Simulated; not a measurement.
An ordered 4-atom cell of Cd₂SO on the zincblende lattice (P-4m2), relaxed with r2SCAN. The symmetry is P-4m2 (No. 115, tetragonal); conventional cell a = 3.919 Å, c = 5.288 Å, 20.30 Å³ an atom. Around O lie 4 Cd at 2.23 Å; around Cd lie 2 O at 2.23 Å and 2 S at 2.51 Å; around S lie 4 Cd at 2.51 Å.

```cif
data_structure
_symmetry_space_group_name_H-M 'P 1'
_symmetry_Int_Tables_number 1
_cell_length_a 3.9190
_cell_length_b 3.9190
_cell_length_c 5.2880
_cell_angle_alpha 90.000
_cell_angle_beta 90.000
_cell_angle_gamma 90.000
_cell_volume 81.22
loop_
_atom_site_label
_atom_site_type_symbol
_atom_site_fract_x
_atom_site_fract_y
_atom_site_fract_z
_atom_site_occupancy
O1 O 0.00000 0.00000 0.00000 1
Cd1 Cd 0.00000 0.50000 0.79685 1
S1 S 0.50000 0.50000 0.50000 1
Cd2 Cd 0.50000 0.00000 0.20315 1
```

3 runs of the program on this cell differ in the functional (and in the settings that go with it). Levels are in eV from each run's valence top; v1 is the last filled band, c1 the first empty one.

Run A, mean stress 0.0 GPa (compression positive):

| point | v2 | v1 | c1 | c2 |
| --- | --- | --- | --- | --- |
| Γ | 0.00 | 0.00 | 0.37 | 4.85 |
| X | -1.35 | -0.27 | 4.10 | 4.59 |
| M | -1.71 | -1.55 | 3.90 | 4.48 |

Run B, mean stress +0.3 GPa (compression positive):

| point | v2 | v1 | c1 | c2 |
| --- | --- | --- | --- | --- |
| Γ | 0.00 | 0.00 | 1.02 | 5.52 |
| X | -1.58 | -0.25 | 4.89 | 5.44 |
| M | -1.84 | -1.54 | 4.50 | 5.21 |

Run C, mean stress +2.3 GPa (compression positive):

| point | v2 | v1 | c1 | c2 |
| --- | --- | --- | --- | --- |
| Γ | 0.00 | 0.00 | 0.00 | 4.48 |
| X | -1.32 | -0.27 | 3.70 | 4.12 |
| M | -1.68 | -1.50 | 3.52 | 4.17 |

Q: Match the runs to PBE, r2SCAN, HSE06.

A: A is r2SCAN, B is HSE06, C is PBE. In order of the gap: PBE 0, r2SCAN 0.37, HSE06 1.02 eV.

Values at 0 K without nuclear motion; spin polarisation is off, and the phase may be a hypothetical one.

Spin-orbit coupling is left out.

The program warns that its thresholds are loose for a hybrid's stress.

The meshes of the hybrids are coarse, so their gaps aren't converged to the digits shown.

Wall-clock times with 4 atoms in the input: PBE band structure, 11 s; r2SCAN single point, 14 s; PBE relaxation, 38 s; r2SCAN relaxation, 43 s; HSE06 single point, 80 s. They ran on 2 threads (processor not recorded). Each time covers all that its run computed. The program was a development build.
